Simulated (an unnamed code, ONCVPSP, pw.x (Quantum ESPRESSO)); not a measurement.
# Equation-of-state test of one ONCV potential (Ge)

Ge, optimised norm-conserving Vanderbilt (ONCV), made with ONCVPSP 4.0.1.1 (patched build) (PBE, scalar-relativistic). Core [Ar] 3d10, reference 4s2 4p2. Waves: 4s: rc 1.75 bohr, ncon 4, nbas 8, qcut 3.3 1/bohr, 1 projector; 4p: rc 2.50 bohr, ncon 5, nbas 10, qcut 4 1/bohr, 2 projectors, debl 0.7 Ha. Local part: polynomial inside 1.30 bohr (lpopt 5, dvloc0 0 Ha). Core correction: Teter function, fcfact 4.5, rcfact 1.1.

Crystal test: fcc Ge in pw.x 7.5, no spin, 13³ k-points, Fermi–Dirac smearing 0.01 Ry, cutoffs 125/500 Ry. The reference is all-electron LAPW (unnamed code) with the same functional, mesh and smearing; V0 and B0 come from Birch–Murnaghan fits to the pressures at five volumes. Errors are pseudo minus all-electron; Δ is the rms difference of the E(V) curves that follow from these fits, minima aligned, over ±6 % about the mean V0. Mesh and smearing are coarse, so the numbers serve the comparison and aren't converged zero-temperature values; the lattice is a test structure that the element need not adopt.

```
V (Å³/atom)  P all-electron (GPa)  P pseudo (GPa)
     18.596                  3.50          -15.06
     19.086                  1.64          -15.29
     19.575                  0.01          -15.45
     20.064                 -1.41          -15.55
     20.554                 -2.66          -15.59
```

All-electron: a0 = 4.278 Å (V0 = 19.58 Å³/atom), B0 = 60.8 GPa.

Pseudopotential: mean pressure error (GPa): -15.60. The pressure does not cross zero within the volumes sampled, so no fit is given. This is a poor potential for the solid. The generator flags a localised state at positive energy (s at 1 eV).

**Question.** At the middle volume, how do free energy and pressure move when the wave cutoff is lowered (ecutrho kept at four times it)?

**Answer.**

```
cutoff (Ry)  shift of F (meV/atom)  shift of P (GPa)
         56                  +43.2             -0.58
         75                  +33.0             -0.09
        100                  +11.0             -0.54
```

The run at the middle volume (84 k-points, 5 iterations) took about 59 s on one core of a shared host (Neoverse-N1, 64 threads, 124 GiB, load 51).
